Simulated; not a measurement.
Free-standing sheet of GdSCl, relaxed with PBE+U+D3(BJ):

```xyz
3
Lattice="3.8787 0.0000 0.0000 -1.9393 3.3590 0.0000 0.0000 0.0000 32.0000" Properties=species:S:1:pos:R:3 pbc="T T F"
Gd    0.0000    0.0000   16.1389
S     0.0000    2.2394   17.5693
Cl    0.0000    2.2394   14.2918
```

All runs: unnamed code, plane waves and PAW. First level: PBE+U+D3(BJ), scalar-relativistic. Plane waves to 420 eV, a k mesh through Γ of 9×9×1 on the computed 3-atom cell and Gaussian smearing (0.02 eV); U_eff Gd 6.00 eV on the f shells (Löwdin-orthogonalised atomic orbitals); collinear spin with starting moments 7.7 0.0 0.0 μB. No periodic images along c.

| Item | Value |
| --- | --- |
| Band gap on the sampled k points | 2.48 eV |
| Least direct gap | 2.49 eV (nearly direct) |
| Ionisation potential from the Kohn-Sham band edge | 7.57 eV (top face), 6.90 eV (bottom face) |
| Electron affinity from the Kohn-Sham band edge | 5.09 eV (top face), 4.42 eV (bottom face) |
| Moment | 7.00 μB per cell |

(1) What does PBE+U+D3(BJ) with spin-orbit coupling give at the same atoms (9×9×1 mesh, 420 eV, moments along c)?

The easy axis wasn't searched, and levels with spin-orbit coupling depend on the moments' direction.

The sheet is a generated trial structure of the 1H type, which may not exist.

Results:

(1) Band gap on the sampled k points 2.44 eV; least direct gap 2.48 eV; ionisation potential from the Kohn-Sham band edge 7.56 eV (top face), 6.88 eV (bottom face); electron affinity from the Kohn-Sham band edge 5.11 eV (top face), 4.44 eV (bottom face).

Spin-orbit coupling narrows the gap by 0.04 eV: against the vacuum the valence top moves by +0.01 eV and the conduction bottom by -0.02 eV.

Wall time of the runs with 3 atoms in the input: PBE+U+D3(BJ) single point, 29 s; PBE+U+D3(BJ) single point with spin-orbit coupling, 1.8 min. They ran on 4 threads of AMD EPYC 9R14 (Zen 4). Launch command: `dft run input.yaml --threads 4 --pin off --max-ram 10240MiB --backend cpu --events-out ev --progress --plain --runs-dir out`. This isn't a like-for-like benchmark. The hosts were shared with other jobs. The program was a development build.
